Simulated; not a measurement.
**4 guesses for Si₅C and where they end**

All numbers below come from DFT PBE, scalar-relativistic, plane waves, PAW. All cells share a 420 eV cutoff and Γ-centred k meshes spaced at most about 0.3 Å⁻¹ (about 0.25 or finer for metals, 2π included). Collinear spin in cells that started with moments and kept them past the coarse steps, no spin elsewhere.

Each guess was relaxed in cell and atoms at zero pressure, within the symmetry of its start. These are static total energies at zero pressure. Coordination counts Si atoms around C (those within 1.25 times the shortest such distance or 1.15 times the sum of covalent radii; a plus sign parts nearer from farther groups; the shortest distance is added where it is long for a bond).

```tsv
guess	made from	start group	V start (Å³/atom)	end group	V end (Å³/atom)	coordination at the end	gap on mesh (eV)	E over the lowest end (meV/atom)
1	ZrNi5 type	F-43m	16.6	?	?	?	?	?
2	PrNi5 type	P6/mmm	15.7	P6/mmm	15.1	C 6+12 from 2.7 Å	0	829
3	BaBi5 type	P2/m	16.3	Pmmm	14.4	C 2	0	0
4	random cell	P6/mmm	16.0	P6/mmm	13.4	C 8 from 2.4 Å	0	298
```

Guess 1 as it starts:

```cif
data_structure
_symmetry_space_group_name_H-M 'F-43m'
_symmetry_Int_Tables_number 216
_cell_length_a 7.3560
_cell_length_b 7.3560
_cell_length_c 7.3560
_cell_angle_alpha 90.000
_cell_angle_beta 90.000
_cell_angle_gamma 90.000
_cell_volume 398.04
loop_
_atom_site_label
_atom_site_type_symbol
_atom_site_symmetry_multiplicity
_atom_site_Wyckoff_symbol
_atom_site_fract_x
_atom_site_fract_y
_atom_site_fract_z
_atom_site_occupancy
Si1 Si 4 c 0.25000 0.25000 0.25000 1
Si2 Si 16 e 0.62500 0.12500 0.12500 1
C1 C 4 a 0.00000 0.00000 0.00000 1
```

Question: Predict the end of this guess and its energy over the lowest end.

Answer: It ends in space group F-43m (No. 216), with a = 7.011 Å, 14.4 Å³/atom and no gap. It lies 0.85 eV/atom over the lowest end, above guess 2 and so the highest of the set. Counting Si atoms around C, this end has C 16 from 2.9 Å and the lowest (guess 3) has C 2. This end and the lowest (guess 3) both hold Si–Si bonds in all directions.

```cif
data_structure
_symmetry_space_group_name_H-M 'P 1'
_symmetry_Int_Tables_number 1
_cell_length_a 4.9575
_cell_length_b 4.9575
_cell_length_c 4.9575
_cell_angle_alpha 60.000
_cell_angle_beta 60.000
_cell_angle_gamma 60.000
_cell_volume 86.15
loop_
_atom_site_label
_atom_site_type_symbol
_atom_site_fract_x
_atom_site_fract_y
_atom_site_fract_z
_atom_site_occupancy
Si1 Si 0.75000 0.75000 0.75000 1
Si2 Si 0.37457 0.87629 0.37457 1
Si3 Si 0.37457 0.37457 0.87629 1
Si4 Si 0.37457 0.37457 0.37457 1
Si5 Si 0.87629 0.37457 0.37457 1
C1 C 0.00000 0.00000 0.00000 1
```

The zero of energy is the elements' standard structures at the same level; no fitted shifts are applied.

Question: Is the lowest end bound against the elements?

Answer: No: its formation energy is +0.55 eV/atom. The separate elements lie lower, so it is unstable against them.

The reference form of C is held partly by dispersion forces, which this level lacks. Cells relaxed within their symmetry can be saddle points; a later kick test found a lower structure for Si5C P6/mmm. A lower structure may well exist outside this small set. Some types were kept out of the candidates beforehand, so the set may lack a known form.

Time and hardware: 4 of the runs behind this (PBE cell relaxation; inputs of 6 atoms) took 9.6 s to 2.5 min of wall time each, on one thread of AMD EPYC 9B45 (Zen 5). Launch command: `dft run input.yaml --threads 1 --pin off --max-ram 2560MiB --backend cpu --events-out ev --progress --plain --runs-dir out`. The hosts were shared, and the program was a development build.
